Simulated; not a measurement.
MoPt: input and output

The input, for the program (plane waves, PAW):

```yaml
crystal:
  lattice:
    - [0.0, 2.60060087, 2.77559421]
    - [-4.89010181, 2.60060087, -2.77559421]
    - [2.4450509, 2.60060087, 0.0]
  atoms:
    - { symbol: Pt, position: [0.0, 0.0, 0.0] }
    - { symbol: Pt, position: [0.5, 0.5, 0.0] }
    - { symbol: Mo, position: [0.25, 0.25, 0.5], spin: 2, spin_axis: [0.68498, 0.72856, 0.0] }
    - { symbol: Mo, position: [0.75, 0.75, 0.5], spin: 2, spin_axis: [0.68498, 0.72856, 0.0] }
  symmetry: { tolerance: 0.0003 }
kpoints:
  mp_grid: { grid: [6, 3, 6], shift: [0, 0, 0] }
  band_path:
    path:
      - [0.0, 0.0, 0.0]
      - [0.5, 0.5, 0.5]
      - [0.5, 0.0539738, 0.7230131]
      - [0.5, -1.0539738, 0.2769869]
      - [0.5, -0.5, 0.0]
      - [0.81335081, -0.18664919, 0.31335081]
      - [0.18664919, -0.81335082, 0.68664919]
      - [0.0, -1.0, 0.5]
      - [0.2126134, -1.2126134, 0.5]
      - [0.7873866, 0.2126134, 0.5]
      - [0.5, 0.5, 0.5]
    npoints: 7
magnetization:
  noncollinear: true
  spin_orbit: true
scf:
  occupations: { method: gaussian, width: 0.0718 }
  lower_state_search: "off"
  max_iter: 200
hamiltonian:
  pseudopotentials: { kind: paw_fr }
  xc: pbesol
basis:
  ecutwfc: 420
  fft_grid_basis: typed
output:
  forces: true
  stress: true
  eigenvalues: true
  bader: true
  populations: true
  elf: true
  write_potential: true
  volumetric_format: npy
  dos:
    e_range: [-12, 8]
    de: 0.05
    projected: { site_lists: { Mo: [Mo], Pt: [Pt] } }
    method: { smearing: { sigma: 0.1, scheme: gaussian } }
  write_density: true
checkpoint:
  read: saved_state
```

Launched with:

```sh
dft run input.yaml --threads 2 --pin off --max-ram 5120MiB --backend cpu --events-out ev --progress --plain --runs-dir out
```

The saved state is an earlier solution for the same cell, perhaps on another mesh. The state carries no moments; the state need not be the lowest.

Excerpt of what it printed:

```
SCF iter   1: F=—  Δρ=4.72e-3  dr2=3.60e-3  dr2_m=6.77e-5  |M|=6.84e-3 ∫|m|=7.25e-3 μB mc-row=0.0e0
SCF iter   2: F=—  Δρ=3.30e-3  dr2=1.63e-3  dr2_m=3.38e-5  |M|=6.25e-3 ∫|m|=6.59e-3 μB mc-row=0.0e0
SCF iter   3: F=—  Δρ=6.30e-4  dr2=8.33e-5  dr2_m=1.70e-5  |M|=5.68e-3 ∫|m|=5.99e-3 μB mc-row=0.0e0
SCF iter   4: F=—  Δρ=2.51e-4  dr2=2.26e-5  dr2_m=8.61e-6  |M|=5.27e-3 ∫|m|=5.55e-3 μB mc-row=0.0e0
SCF iter   5: F=—  Δρ=1.22e-4  dr2=3.47e-6  dr2_m=4.43e-6  |M|=4.91e-3 ∫|m|=5.17e-3 μB mc-row=0.0e0
SCF iter   6: F=—  Δρ=8.85e-5  dr2=1.06e-6  dr2_m=2.32e-6  |M|=4.59e-3 ∫|m|=4.83e-3 μB mc-row=0.0e0
SCF iter   7: F=—  Δρ=6.57e-5  dr2=2.33e-8  dr2_m=1.26e-6  |M|=4.29e-3 ∫|m|=4.51e-3 μB mc-row=0.0e0
SCF iter   8: F=—  Δρ=5.01e-5  dr2=1.21e-8  dr2_m=7.19e-7  |M|=4.01e-3 ∫|m|=4.22e-3 μB mc-row=0.0e0
SCF iter   9: F=—  Δρ=3.95e-5  dr2=5.23e-10  dr2_m=4.37e-7  |M|=3.75e-3 ∫|m|=3.95e-3 μB mc-row=0.0e0
SCF iter  10: F=—  Δρ=3.24e-5  dr2=2.14e-10  dr2_m=2.86e-7  |M|=3.51e-3 ∫|m|=3.69e-3 μB mc-row=0.0e0
SCF iter  11: F=—  Δρ=2.75e-5  dr2=1.16e-10  dr2_m=2.03e-7  |M|=3.28e-3 ∫|m|=3.46e-3 μB mc-row=0.0e0
SCF iter  12: F=-34629.4418 eV  Δρ=1.47e-5  dr2=6.04e-12  dr2_m=5.53e-8  |M|=1.99e-3 ∫|m|=2.11e-3 μB mc-row=0.0e0
SCF iter  13: F=-34629.4418 eV  Δρ=1.90e-6  dr2=3.22e-11  dr2_m=9.32e-10  |M|=1.71e-4 ∫|m|=1.83e-4 μB mc-row=0.0e0
SCF iter  14: F=-34629.4418 eV  Δρ=6.37e-7  dr2=4.58e-11  dr2_m=1.18e-10  |M|=3.44e-5 ∫|m|=4.03e-5 μB mc-row=0.0e0
SCF iter  15: F=-34629.4418 eV  Δρ=4.49e-7  dr2=2.46e-10  dr2_m=7.81e-12  |M|=1.80e-5 ∫|m|=1.95e-5 μB mc-row=0.0e0
Magnetization: |M| = 0.0000 μB,  M = ( 0.0000, +0.0000, +0.0000) μB
Absolute magnetization: 0.0000 μB (∫|m|, with the PAW one-centre terms)
  site 0: m = (+0.0000, +0.0000, +0.0000) μB, |m| = 0.0000 μB  (R = 1.01 Å)
  site 1: m = (+0.0000, +0.0000, +0.0000) μB, |m| = 0.0000 μB  (R = 1.01 Å)
  site 2: m = ( 0.0000, +0.0000, +0.0000) μB, |m| = 0.0000 μB  (R = 1.01 Å)
  site 3: m = ( 0.0000, +0.0000, +0.0000) μB, |m| = 0.0000 μB  (R = 1.01 Å)
Free energy (F): -34629.4418 eV
Harris-Foulkes:  -34629.4418 eV  (|F-HF|=2.04e-10)
Internal energy: -34629.4278 eV  (E = F + TS)
E sigma→0 (E₀):  -34629.4348 eV
Entropy (-TS):   -0.0140 eV (-3.508 meV/atom)
Fermi energy:    19.0616 eV
--- Per-component energies (eV) ---
  E_band       = -626.0502
  E_kinetic    = 2156.9434
  E_local      = -5512.4081  (includes V_loc(G=0)·N_el)
  E_nonlocal   = 670.6638
  E_hartree    = 1992.6651
  E_xc         = -884.2232
  E_vxc        = -1060.1432  (∫ρ·V_xc dr)
  E_paw        = -24974.8143  (= ΣΔE_a)
  E_vpaw       = -866.4370  (= ΣTr[D̂ρ^β])
  E_aug_tail   = 0.0004  (compensation charges beyond the density's cutoff)
  E_ewald      = -8079.2600
  E_core_change = 1.0052  (= ΣΔE_core)
  E_smearing   = -0.0140  (= −TS)
--- Stress (GPa, compression-positive) ---
       10.6147      -0.0868       0.1101
       -0.0868       2.2196      -0.0995
        0.1101      -0.0995     -11.6183
  P = ⅓ Tr σ = 0.4053 GPa (4.053 kbar)
--- Löwdin populations: 4 sites ---
  site symbol       q [e]
     0     Pt     17.7065
     1     Pt     17.7065
     2     Mo     14.0598
     3     Mo     14.0598
  spilling = 0.0073 (of n_electrons = 64.0000)
--- Bader charges: 4 sites ---
  site symbol  charge [e]  shift [e]  m_x [muB]  m_y [muB]  m_z [muB]
     0     Pt     -1.0433     0.0007     0.0000     0.0000     0.0000
     1     Pt     -1.0433     0.0007     0.0000     0.0000     0.0000
     2     Mo      1.0433     0.0007     0.0000     0.0000     0.0000
     3     Mo      1.0433     0.0007     0.0000     0.0000     0.0000
```

Origin: a known structure type with other elements, at an estimated volume, so it need not be a known compound. Caveats: the SCF threshold is loose for a stress; the k mesh is coarse if the cell is a metal.

It took 3.6 min on 2 threads of Arm Neoverse V1, on a shared host, peak memory 0.92 GiB, starting from a saved density.
